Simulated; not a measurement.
Computed with DFT PBE, scalar-relativistic, plane waves, PAW. Settings: cutoff 420 eV, Γ-centred meshes spaced at most about 0.3 Å⁻¹, and about 0.25 Å⁻¹ or finer for metals (2π included), Gaussian smearing. No spin polarisation.

Temperature and zero-point effects are left out.

**Question.** Order these relaxed structures of Ag₃F by energy, lowest first, with the energy over the lowest of them.
1.

```
Ag F
1.0
     5.79728    0.00000    0.00000
    -2.89864    5.02059    0.00000
     0.00000    0.00000    4.56749
Ag F
6 2
Direct
  0.33500 0.16750 0.75000
  0.83250 0.16750 0.75000
  0.83250 0.66500 0.75000
  0.66500 0.83250 0.25000
  0.16750 0.83250 0.25000
  0.16750 0.33500 0.25000
  0.66667 0.33333 0.25000
  0.33333 0.66667 0.75000
```

2.

```
Ag F
1.0
     0.00000    3.21609    3.21609
     3.21609    0.00000    3.21609
     3.21609    3.21609    0.00000
Ag F
3 1
Direct
  0.25000 0.25000 0.25000
  0.75000 0.75000 0.75000
  0.50000 0.50000 0.50000
  0.00000 0.00000 0.00000
```

3.

```
Ag F
1.0
     4.05222    0.00000    0.00000
     0.00000    4.05222    0.00000
     0.00000    0.00000    4.05222
Ag F
3 1
Direct
  0.00000 0.50000 0.50000
  0.50000 0.00000 0.50000
  0.50000 0.50000 0.00000
  0.00000 0.00000 0.00000
```

**Answer.** 3 (0 meV/atom), 1 (18 meV/atom), 2 (53 meV/atom). Forms: cell 3 Pm-3m; cell 1 P6_3/mmc; cell 2 BiF3 (D0_3) type, Fm-3m. Counting Ag atoms around F (those within 1.25 times the shortest such distance or 1.15 times the sum of covalent radii; a plus sign parts nearer from farther groups; the shortest distance is added where it is long for a bond): cell 3 has F 12 from 2.9 Å; cell 1 has F 12 from 2.8 Å; cell 2 has F 8+6 from 2.8 Å. Origin: cell 1, reached from a Materials Project cell; cell 2 and cell 3, invented. The lowest form computed isn't among them: it has space group R-3c (No. 167), 17.5 Å³/atom and lies 32 meV/atom below the best shown.

The k mesh leaves some 4 meV/atom of noise in the energy of each metallic cell. A magnetic state wasn't ruled out in cells without spin, among them Pm-3m, P6_3/mmc, Fm-3m. Cells relaxed within their symmetry can be saddle points. Some structure types and database cells were kept out of the candidates from the start, so a known form may be missing.
